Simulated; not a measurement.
Order or clustering in the alloy of ZnO and CdO, share of CdO 0.500

Calculated with an electronic-structure code (density functional theory, PAW, plane waves); no spin–orbit coupling unless a column names it. Wurtzite supercells of 96 atoms, Cd24Zn24O48, each with another arrangement on the 48 mixed sites. Cell lengths and atoms (angles held) were relaxed with PBEsol at the single k point (¼, ¼, ¼) without its symmetry partners; r²SCAN is a single point at the single k point (¼, ¼, ¼) without its symmetry partners. A random alloy has 0.500 of its neighbour pairs on the mixed sites unlike.

```csv
cell,made as,"unlike share, first neighbours",second neighbours
A,unlike neighbours preferred,0.611,0.375
B,clustered,0.319,0.528
C,random,0.528,0.500
D,quasirandom,0.500,0.500
```

Which arrangement is likely lowest, and does the alloy prefer like or unlike neighbours?

PBEsol: A; r²SCAN: A.

```tsv
cell	PBEsol (meV per atom above the lowest)	r²SCAN (meV per atom above the lowest)	volume per atom (Å³)
A	0.0	0.0	13.75
B	12.0	12.6	13.69
C	7.2	8.0	13.75
D	9.4	10.6	13.75
```

By PBEsol the spread is 1.15 eV for the cell, 48 meV per atom of the rarer kind; kT is 26 meV at 300 K and 86 meV at 1000 K. The energy follows the second neighbours better (correlation 0.97 with their unlike share, -0.88 with the first neighbours').

One sample of each arrangement in one small cell. Such cells bear on short-range order within one coherent crystal, not on whether the alloy separates into two; ordered cells could also gain by a change of shape or angles that was held.

Time and hardware: 8 timed runs behind this (inputs of 96 atoms) took 5.4 to 10 s of wall time each (median 6.3 s), on one NVIDIA GB200 GPU, with 8 threads of Arm Neoverse V2. Launch command: `dft run in.yaml --threads 8 --pin off --max-ram 118750MiB --runs-dir r --events-out ev --progress --plain --backend cuda --devices 0, --max-vram 170GiB`. The hosts were shared with other jobs. The program was a development build.
